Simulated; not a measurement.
# Zone-centre phonons of AlGaSbN: input and output

These are results of DFT PBEsol, scalar-relativistic, plane waves, PAW, not measurements.

Launched with:
```bash
dft run input.yaml --threads 2 --pin off --max-ram 6144MiB --backend cpu --events-out ev --progress --plain --runs-dir out
```

Input (bare energies are in eV):
```yaml
crystal:
  lattice:
    - [3.5666889653, 0.0, 0.0]
    - [-1.7833444826, 3.0888432513, 0.0]
    - [0.0, 0.0, 6.6921832371]
  atoms:
    - { symbol: Al, position: [0.0, 0.0, 0.9050532515] }
    - { symbol: Ga, position: [0.6666666667, 0.3333333333, 0.5574772455] }
    - { symbol: Sb, position: [0.6666666667, 0.3333333333, 0.1479897564] }
    - { symbol: "N", position: [0.0, 0.0, 0.6258797566] }
basis:
  ecutwfc: 420
kpoints:
  mp_grid: { grid: [12, 12, 8] }
hamiltonian:
  xc: pbesol
scf:
  occupations: { method: fermi_dirac, width: 0.15 }
output:
  eigenvalues: true
phonons:
  method: dfpt
  eigenvectors: true
```

Results section of the output:
```
--- Phonons (Γ-DFPT): 8 representative perturbations + reference, on 320 of 1152 k-points (Σ response iterations 29) ---
  k mesh reduced under 2 symmetry operations, with k and −k counted as one. Each operation leaves every solved perturbation unchanged. A smaller set is not used because it would not reduce the number of displacements ...
  ASR residual: 5.636e-4 → 0.000e0 eV/Å²; symmetrization residual: 2.045e-5 eV/Å²
  ASR residual per site (eV/Å²): 2.38e-4 7.22e-5 4.39e-5 5.64e-4
  Γ frequencies (cm⁻¹): 0.00 0.00 0.00 60.04 60.04 177.26 246.23 246.23 272.58 336.48 336.48 644.10
  non-analytic LO–TO correction: not included (Born effective charges unavailable; polar crystals: no LO–TO splitting at Γ)
```

It took 4.2 min on 2 threads of Arm Neoverse V1 (shared host), peak memory 1.9 GiB.

The cell was built by swapping an element in a database structure (itself possibly hypothetical) and relaxing; it need not be the stable form of this composition. In a metal, frequencies and elastic constants depend on the k mesh and the smearing, soft modes and shear constants most.